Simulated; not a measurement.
The system is TePd.

```
Pd Te
1.0
     4.03477    0.00000    0.00000
    -2.01739    3.49422    0.00000
     0.00000    0.00000    3.93774
Pd Te
1 1
Direct
  0.00000 0.00000 0.00000
  0.66667 0.33333 0.50000
```

Measurements of this composition are mostly on another form, of space group No. 194.

| Item | Value |
| --- | --- |
| Program | unnamed code |
| Task | relaxation of cell and atoms |
| Functional | r2SCAN |
| Dispersion | D4 |
| Potentials or basis | built-in PAW |
| Cutoff | 500 eV (not typed: the program's choice for these potentials) |
| k mesh | 8 × 8 × 7 |
| Occupations | fermi-dirac, width 0.05 eV |
| Spin | no spin polarisation |

At the start: volume 27.76 Å³/atom.

Where does the relaxation end?

It ends after 10 steps and the volume is 22.35 Å³/atom (-19.5 %); space group P-6m2 (No. 187, to 0.05 Å).

The path:
| step | energy change (eV) | largest force (eV/Å) | volume (Å³) |
| --- | --- | --- | --- |
| 1 | 0.0000 | 0.0000 | 55.52 |
| 2 | -0.4253 | 0.0000 | 49.29 |
| 3 | -0.6148 | 0.0000 | 44.40 |
| 4 | -0.6442 | 0.0000 | 43.66 |
| 5 | -0.6769 | 0.0000 | 44.11 |
| 6 | -0.6799 | 0.0000 | 44.84 |
| 7 | -0.6802 | 0.0000 | 44.70 |
| 8 | -0.6772 | 0.0000 | 44.70 |
| 9 | -0.6772 | 0.0000 | 44.69 |
| 10 | -0.6772 | 0.0000 | 44.69 |

Final structure:
```cif
data_structure
_symmetry_space_group_name_H-M 'P 1'
_symmetry_Int_Tables_number 1
_cell_length_a 4.0527
_cell_length_b 4.0527
_cell_length_c 3.1420
_cell_angle_alpha 90.000
_cell_angle_beta 90.000
_cell_angle_gamma 120.000
_cell_volume 44.69
loop_
_atom_site_label
_atom_site_type_symbol
_atom_site_fract_x
_atom_site_fract_y
_atom_site_fract_z
_atom_site_occupancy
Pd1 Pd 0.00000 0.00000 0.00000 1
Te1 Te 0.66667 0.33333 0.50000 1
```

Caveat: the volume moved by over 15 %; the plane-wave basis is chosen anew once the cell has moved, so the energies of steps on either side of that aren't comparable; pairwise dispersion overbinds metals, which lowers pressure and volume; the PAW data sets come from PBE, with cores solved anew for the run's functional, which leaves a small shift of forces and pressure.

Timing: the r2SCAN+D4 cell relaxation behind this (2 atoms in its input) needed 80 s of wall time on 2 threads of Arm Neoverse V1, with a peak memory of 0.46 GiB. Command: `dft run input.yaml --threads 2 --pin off --max-ram 5632MiB --backend cpu --events-out ev --progress --plain --runs-dir out`. The host was shared, and the program was a development build.
